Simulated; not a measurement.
Computed with DFT PBE, scalar-relativistic, plane waves, PAW. All cells share a 420 eV cutoff and Γ-centred k meshes spaced at most about 0.3 Å⁻¹ (about 0.25 or finer for metals, 2π included). No spin polarisation.

Temperature and zero-point effects are left out.

Two relaxed structures of SiGe4W:

A.

```cif
data_structure
_symmetry_space_group_name_H-M 'P4/mmm'
_symmetry_Int_Tables_number 123
_cell_length_a 3.1905
_cell_length_b 3.1905
_cell_length_c 10.9794
_cell_angle_alpha 90.000
_cell_angle_beta 90.000
_cell_angle_gamma 90.000
_cell_volume 111.76
loop_
_atom_site_label
_atom_site_type_symbol
_atom_site_symmetry_multiplicity
_atom_site_Wyckoff_symbol
_atom_site_fract_x
_atom_site_fract_y
_atom_site_fract_z
_atom_site_occupancy
Si1 Si 1 b 0.00000 0.00000 0.50000 1
Ge1 Ge 2 h 0.50000 0.50000 0.36640 1
Ge2 Ge 2 h 0.50000 0.50000 0.86846 1
W1 W 1 a 0.00000 0.00000 0.00000 1
```

B.

```cif
data_structure
_symmetry_space_group_name_H-M 'P1'
_symmetry_Int_Tables_number 1
_cell_length_a 4.9170
_cell_length_b 4.9832
_cell_length_c 6.5026
_cell_angle_alpha 93.890
_cell_angle_beta 96.434
_cell_angle_gamma 95.201
_cell_volume 157.18
loop_
_atom_site_label
_atom_site_type_symbol
_atom_site_symmetry_multiplicity
_atom_site_Wyckoff_symbol
_atom_site_fract_x
_atom_site_fract_y
_atom_site_fract_z
_atom_site_occupancy
Si1 Si 1 a 0.64680 0.74189 0.33423 1
Ge1 Ge 1 a 0.40892 0.00982 0.98991 1
Ge2 Ge 1 a 0.89490 0.46129 0.07251 1
Ge3 Ge 1 a 0.90984 0.88152 0.66637 1
Ge4 Ge 1 a 0.22932 0.94281 0.39329 1
W1 W 1 a 0.91021 0.96267 0.04369 1
```

Task: Which is lower in energy, and by how much?

Result: A is lower, by 110 meV/atom. A has space group P4/mmm (No. 123), 18.6 Å³/atom and no gap on its mesh; B has space group P1 (No. 1), 26.2 Å³/atom and no gap. Counting Ge or Si atoms around W (for each partner element, those within 1.25 times its shortest distance or 1.15 times the sum of covalent radii, where it is the nearest in units of that sum or under 1.3), A has W 8 and B has W 7. A and B both hold Ge–Ge pairs. The denser one is the lower, and pressure would at first widen the difference. Even the lower one lies +0.38 eV/atom against the reference forms of the elements (uncorrected), so neither is stable at this level. In A, Si is surrounded by 8 Ge at 2.69 Å and 4 Si at 3.19 Å; Ge on its first site is surrounded by 1 Ge at 2.58 Å, 4 Si at 2.69 Å, 1 Ge at 2.93 Å and 4 Ge at 3.19 Å; W has 8 Ge at 2.68 Å and 4 W at 3.19 Å; 1 more site not described. In B, around Si lie 2 Ge at 2.41–2.42 Å, 1 Ge at 2.61 Å, 1 W at 2.65 Å and 2 Ge at 2.87–2.92 Å; Ge on its first site is surrounded by 2 W at 2.49–2.51 Å, 1 Si at 2.87 Å and 2 Ge at 2.89–3.04 Å; around W lie 6 Ge at 2.46–2.63 Å and 1 Si at 2.65 Å; 3 more sites not described. Origin: A, invented; B, invented, then shaken at random and relaxed again.

Spin–orbit coupling, which can matter for W, is left out. Cells relaxed within their symmetry can be saddle points.
